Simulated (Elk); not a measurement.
# Turning relativity up and down in Cd (fcc type)

```
CELL_PARAMETERS angstrom
0.00000 2.16444 2.16444
2.16444 0.00000 2.16444
2.16444 2.16444 0.00000
ATOMIC_POSITIONS crystal
Cd 0.00000 0.00000 0.00000
```

The cell is a prototype at a set volume, not relaxed; it needn't be the stable phase.

Level of theory: DFT with LDA, with spin–orbit coupling, in Elk 11.2.3 (with local patches); a Γ-centred 15×15×15 k mesh, Fermi–Dirac smearing of 0.082 eV, R·Kmax = 7.5, lmax = 8, sphere radii Cd 2.60 bohr, no spin polarisation. all-electron APW+lo with Dirac cores.

Elk's basis wasn't converged run by run.

The speed of light is multiplied by the factor in the first column at a fixed cell: 100 is the non-relativistic limit, and factors under 1 make relativity stronger than in nature. Core levels are depths below the Fermi level (valence top where gapped); d and s states are counted within 12 eV under the Fermi level. The bcc partner has the same volume and radius and a 16×16×16 mesh; energies are extrapolated to zero smearing.

```tsv
c/c0	N(EF), interpolated DOS (states/eV/atom)	Cd 4s (eV)	Cd 3p splitting (eV)	centre of filled d (eV)	filled s in the sphere (e)	E(fcc) − E(bcc) (meV/atom)	sphere electrons − Z, Cd
0.8	0.34	107.9	56.38	-8.28	0.72	-56.7	-1.281
0.9	0.34	104.8	43.26	-8.60	0.67	-61.2	-1.294
1	0.34	102.8	34.33	-8.83	0.65	?	-1.302
100	?	94.8	0.00	-9.78	0.55	-69.7	?
```

Q: Fill in "E(fcc) − E(bcc) (meV/atom)" for the row "1".

A: -63.9.

Q: What belongs in the row "100", column "N(EF), interpolated DOS (states/eV/atom)"?

A: 0.33.

Q: Fill in "sphere electrons − Z, Cd" for the row "100".

A: -1.328.

Q: How does the Cd 3p splitting scale with c?

A: From c/c0 = 0.8 to 1 it falls from 56.38 to 34.33 eV, a power of c^-2.22. First-order theory gives c^−2; the excess comes from higher orders in (Z/c)², which pull the p1/2 state in.

Cost: 8 timed runs behind this took 54 to 70 s of wall time each (median 61 s), on one thread of Arm Neoverse V2. Launch command: `OMP_NUM_THREADS=1 elk`. The hosts were shared, so the times are rough.
